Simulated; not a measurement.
## What DFT gives for Rb$_{2}$TiCO$_{5}$

```xyz
9
Lattice="-0.0010 3.7983 0.0389 5.7782 -1.9007 -0.0921 1.3652 -0.0706 -6.8724" Properties=species:S:1:pos:R:3 pbc="T T T"
Rb    1.3596    1.9230   -1.1000
Rb    5.8435    0.0428   -5.7512
Ti    4.6515    1.9370   -2.9584
C     2.4923    0.0434   -4.0635
O     2.7139    1.8487   -3.5712
O     4.4461   -0.0709   -3.1508
O     6.4240   -1.8304   -3.4317
O     4.4675    1.8350   -1.1179
O     2.6201   -0.2404   -5.7414
```

Method: PBE, with U_eff = 3.95 eV on Ti d (all-electron-ortho-atomic projectors), collinear spin; PAW, plane waves to 420 eV, 5×3×3 Γ-centred mesh, tetrahedron occupations, atoms fixed.

No atom carries over 0.3 μB, and the net moment is 0.18 μB a cell; the state need not be the lowest.

Question: What happens at the Fermi level?

Answer: It is a metal, with about 3.8 states/eV a cell as the mean within 0.25 eV of the Fermi level, mostly O p (85 %).

Question: Which element gives electrons and which takes them?

Answer: Bader charges in e: Rb +0.85, Ti +2.24, C +0.68, O -1.09 to -0.77. In the mean Ti gives up most and O takes most.

Question: What do density and ELF say about some of the short contacts?

Answer: C–O at 1.71 Å: least valence density 1.04 e/Å³ and ELF 0.75 there. Ti–O at 1.81 Å: least valence density 1.03 e/Å³ and ELF 0.25 there. Rb–O at 2.82 Å: least valence density 0.13 e/Å³ and ELF 0.05 there. These are pseudo-fields; inside the PAW spheres they differ from the all-electron ones.

Question: Where is the largest force?

Answer: The largest is on O9: 6.83 eV/Å, components (-0.61, 1.71, 6.59). It makes 5° with the line to a nearest neighbour, C4 at 1.71 Å, pointing towards it.

Question: What does the stress say?

Answer: The pressure is -6.9 GPa (compression positive), so with the atoms held at these fractions the cell would first shrink; the forces are large, so a full relaxation may end otherwise. The principal stresses -16.1, -5.3, 0.7 GPa differ, so its shape would change too.

Origin: a cell with a point defect, so it need not be a known compound. Caveats: empty levels are not fully converged; the k mesh is coarse if the cell is a metal; atoms or cell far from equilibrium; forces and stress under tetrahedra may miss the slope of the energy.

The run behind this (9 atoms in its input) took 81 s (wall time) on 2 threads (processor not recorded). The program was a development build.
